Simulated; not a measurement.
**CaPb3 (AuCu3 type): other levels of theory at one geometry**

The task here is to estimate one member of a computed series from the others.

Computed with an electronic-structure code (DFT at several levels, plane waves, PAW, unless a step's input says otherwise).

1 further run of the same task is left out (it didn't finish).

## Starting point

It takes space group Pm-3m (No. 221, cubic). Conventional cell: a = 4.965 Å, b = 4.965 Å, c = 4.965 Å, α = 90.00°, β = 90.00°, γ = 90.00°. Around Ca (site symmetry m-3m) lie 12 Pb at 3.51 Å. Around Pb (site symmetry 4/mmm) lie 4 Ca at 3.51 Å and 8 Pb at 3.51 Å.

Structure file:

```cif
data_structure
_symmetry_space_group_name_H-M 'Pm-3m'
_symmetry_Int_Tables_number 221
_cell_length_a 4.9650
_cell_length_b 4.9650
_cell_length_c 4.9650
_cell_angle_alpha 90.000
_cell_angle_beta 90.000
_cell_angle_gamma 90.000
_cell_volume 122.39
loop_
_atom_site_label
_atom_site_type_symbol
_atom_site_symmetry_multiplicity
_atom_site_Wyckoff_symbol
_atom_site_fract_x
_atom_site_fract_y
_atom_site_fract_z
_atom_site_occupancy
Ca1 Ca 1 a 0.00000 0.00000 0.00000 1
Pb1 Pb 3 c 0.00000 0.50000 0.50000 1
```

This cell comes from an earlier session at PBE: 30.598 Å³/atom at 0.00 GPa, on a 8×8×8 mesh, a metal on this mesh.

Levels to run: PBE+SOC; r²SCAN; PBEsol; LDA. Hardware: 2 threads of Arm Neoverse V1, shared host.

The first run:

Contents of input.yaml:

```yaml
crystal:
  lattice:
    - [4.96500649, 0.0, 0.0]
    - [0.0, 4.96500649, 0.0]
    - [0.0, 0.0, 4.96500649]
  atoms:
    - { symbol: Ca, position: [0.0, 0.0, 0.0] }
    - { symbol: Pb, position: [0.0, 0.5, 0.5] }
    - { symbol: Pb, position: [0.5, 0.5, 0.0] }
    - { symbol: Pb, position: [0.5, 0.0, 0.5] }
basis:
  ecutwfc: 420
  ecutrho_ratio: 4
kpoints:
  mp_grid: { grid: [8, 8, 8] }
hamiltonian:
  xc: pbe
scf:
  occupations: { method: gaussian, width: 0.05 }
output:
  forces: true
  stress: true
  eigenvalues: true
  populations: true
  dos: { projected: true, de: 0.02 }
  write_density: true
  write_potential: true
  elf: true
  volumetric_format: npy
magnetization:
  noncollinear: true
  spin_orbit: true
```

Run with:

```sh
dft run input.yaml --threads 2 --pin off --max-ram 2662MiB --backend cpu --events-out ev --progress --plain --runs-dir out
```

Steps of the session up to this table: PBE+SOC; r²SCAN; PBEsol; LDA.

One of the session's tables, all rows but one given; the rest of the session is left out.

| level | pressure (GPa) |
| --- | --- |
| PBE | 0.0 |
| LDA | -3.9 |
| PBEsol | ? |
| PBE+SOC | 0.1 |
| r²SCAN | -1.1 |

Q: Estimate the row for PBEsol from the others.

**Answer.** pressure (GPa): -2.3. In the column «pressure (GPa)» it lies between LDA (-3.9) and r²SCAN (-1.1).

The pressure runs from -3.9 GPa (LDA) to 0.1 GPa (PBE+SOC); a negative pressure means that level wants a smaller cell, a positive one a larger cell. Total energies of different levels have different zeros and can't be compared.

Wall-clock times with 4 atoms in the input: LDA single point, 5 s; PBEsol single point, 5 s; r2SCAN single point, 14 s; PBE single point, 29 s; PBE single point with spin-orbit coupling, 49 s. They ran on 2 threads of Arm Neoverse V1. This isn't a like-for-like benchmark. The machines were shared with other jobs. The program was a development build.
